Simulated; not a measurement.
The calculation used DFT PBE, scalar-relativistic, plane waves, PAW, and for the lanthanide a 4f-in-core norm-conserving potential. Settings: cutoff 690 eV, Γ-centred meshes spaced at most about 0.3 Å⁻¹, and about 0.25 Å⁻¹ or finer for metals (2π included), Gaussian smearing. No spin polarisation.

These are static total energies at zero pressure.

Compare these two cells of Li3Tm, each relaxed at this level.

A.

```
CELL_PARAMETERS angstrom
3.44888 0.00000 0.00000
0.00000 3.44888 0.00000
0.00000 0.00000 7.48216
ATOMIC_POSITIONS crystal
Li 0.50000 0.50000 0.00000
Li 0.00000 0.00000 0.21170
Li 0.00000 0.00000 0.78830
Tm 0.50000 0.50000 0.50000
```

B.

```
CELL_PARAMETERS angstrom
4.55972 0.00000 0.00000
0.00000 4.55972 0.00000
0.00000 0.00000 4.55972
ATOMIC_POSITIONS crystal
Li 0.50000 0.00000 0.50000
Li 0.00000 0.50000 0.50000
Li 0.50000 0.50000 0.00000
Tm 0.00000 0.00000 0.00000
```

**Question.** Which is lower in energy, and by how much?

**Answer.** A is lower, by 144 meV/atom. A has space group P4/mmm (No. 123), 22.2 Å³/atom and no gap on its mesh; B has the Cu3Au (L1_2) type, space group Pm-3m (No. 221), 23.7 Å³/atom and no gap. Counting all near atoms (those within 1.25 times the shortest distance at each site; a plus sign parts nearer from farther groups; a slash parts the counts of unlike sites), A has Li 8+4/13, Tm 14 and B has Li 12, Tm 12. The denser one is the lower, and pressure would at first widen the difference. Even the lower one lies +0.12 eV/atom against the reference forms of the elements (uncorrected), so neither is stable at this level. In A, Li on a site of symmetry 4/mmm is surrounded by 8 Li at 2.91 Å, 4 Li at 3.45 Å and 2 Tm at 3.74 Å; Li on a site of symmetry 4mm has 4 Li at 2.91 Å, 1 Li at 3.17 Å, 4 Tm at 3.26 Å and 4 Li at 3.45 Å; Tm has 8 Li at 3.26 Å, 4 Tm at 3.45 Å and 2 Li at 3.74 Å. In B, Li has 4 Tm at 3.22 Å and 8 Li at 3.22 Å; Tm is surrounded by 12 Li at 3.22 Å. Both come from invented guesses.

Cells relaxed within their symmetry can be saddle points.

The lanthanide is trivalent by construction, without f bands, f moments or other valences.
